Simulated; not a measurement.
These are results of an electronic-structure code, DFT PBE, scalar-relativistic, plane waves, PAW, not measurements. All cells share a 420 eV cutoff and Γ-centred k meshes spaced at most about 0.3 Å⁻¹ (about 0.25 or finer for metals, 2π included). Spin is collinear in cells that carry moments; the others ran without spin or lost their moments.

These are static total energies at zero pressure.

Question: Order these relaxed structures of BaReH6 by energy, lowest first, with the energy over the lowest of them.
1.
(parallel moments up to 1.1 μB)
```cif
data_structure
_symmetry_space_group_name_H-M 'Fm-3m'
_symmetry_Int_Tables_number 225
_cell_length_a 8.5647
_cell_length_b 8.5647
_cell_length_c 8.5647
_cell_angle_alpha 90.000
_cell_angle_beta 90.000
_cell_angle_gamma 90.000
_cell_volume 628.26
loop_
_atom_site_label
_atom_site_type_symbol
_atom_site_symmetry_multiplicity
_atom_site_Wyckoff_symbol
_atom_site_fract_x
_atom_site_fract_y
_atom_site_fract_z
_atom_site_occupancy
Ba1 Ba 4 a 0.00000 0.00000 0.00000 1
Re1 Re 4 b 0.50000 0.00000 0.00000 1
H1 H 24 e 0.50000 0.79451 0.00000 1
```

2.
(no moments)
```cif
data_structure
_symmetry_space_group_name_H-M 'P4/mmm'
_symmetry_Int_Tables_number 123
_cell_length_a 3.0653
_cell_length_b 3.0653
_cell_length_c 10.2573
_cell_angle_alpha 90.000
_cell_angle_beta 90.000
_cell_angle_gamma 90.000
_cell_volume 96.38
loop_
_atom_site_label
_atom_site_type_symbol
_atom_site_symmetry_multiplicity
_atom_site_Wyckoff_symbol
_atom_site_fract_x
_atom_site_fract_y
_atom_site_fract_z
_atom_site_occupancy
Ba1 Ba 1 a 0.00000 0.00000 0.00000 1
Re1 Re 1 b 0.00000 0.00000 0.50000 1
H1 H 2 h 0.50000 0.50000 0.12273 1
H2 H 4 i 0.00000 0.50000 0.60292 1
```

Answer: 1 (0 meV/atom), 2 (61 meV/atom). Forms: cell 1 Fm-3m; cell 2 P4/mmm. Counting H atoms around Ba and Re (those within 1.25 times the shortest such distance or 1.15 times the sum of covalent radii): cell 1 has Ba 6, Re 6; cell 2 has Ba 8, Re 8. Both come from invented guesses. Even the lowest of the cells shown lies +0.19 eV/atom against the elements.

Weakly bound directions are ill-defined at this level, which has no dispersion term (P4/mmm), and this can change margins and order among such cells. These runs have no spin–orbit coupling, which can matter for Re. With hydrogen, zero-point motion can shift such differences by 10 meV/atom or more. Another magnetic order may lie lower. Cells relaxed within their symmetry can be saddle points. Some candidate types were left out of the draw beforehand, so a known form may be missing.
